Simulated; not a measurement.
Computed with an electronic-structure code, DFT PBE, scalar-relativistic, plane waves, PAW. Settings: cutoff 420 eV, Γ-centred meshes spaced at most about 0.3 Å⁻¹, and about 0.25 Å⁻¹ or finer for metals (2π included), Gaussian smearing. No spin polarisation.

Temperature and zero-point effects are left out.

Two forms of Sn3P2 were relaxed alike.

A.

Space group P-3m1 (No. 164). a = 3.969 Å, b = 3.969 Å, c = 9.074 Å, α = 90.00°, β = 90.00°, γ = 120.00°
| atom | site | symmetry | x | y | z |
| --- | --- | --- | --- | --- | --- |
| Sn | 2d | 3m. | 0.6667 | 0.3333 | 0.3544 |
| Sn | 1a | -3m. | 0.0000 | 0.0000 | 0.0000 |
| P | 2d | 3m. | 0.3333 | 0.6667 | 0.1905 |

B.

Space group R-3m:H (No. 166). a = 4.035 Å, b = 4.035 Å, c = 26.047 Å, α = 90.00°, β = 90.00°, γ = 120.00°
```json
{"atom": "Sn", "site": "6c", "symmetry": "3m", "x": "0.0000", "y": "0.0000", "z": "0.2128"}
{"atom": "Sn", "site": "3a", "symmetry": "-3m", "x": "0.0000", "y": "0.0000", "z": "0.0000"}
{"atom": "P", "site": "6c", "symmetry": "3m", "x": "0.3333", "y": "0.6667", "z": "0.2670"}
```

Task: Which is lower in energy, and by how much?

Result: B is lower, by 23 meV/atom. A has space group P-3m1 (No. 164), 24.8 Å³/atom and no gap on its mesh; B has the anti-tetradymite type, space group R-3m (No. 166), 24.5 Å³/atom and no gap. Counting P atoms around Sn (those within 1.25 times the shortest such distance or 1.15 times the sum of covalent radii; a slash parts the counts of unlike sites), A and B both have Sn 3/6. Both come from invented guesses.

The k mesh leaves some 4 meV/atom of noise in the energy of each metallic cell. The zero gap of P-3m1, R-3m may come from the functional, which often closes small gaps. Cells relaxed within their symmetry can be saddle points.
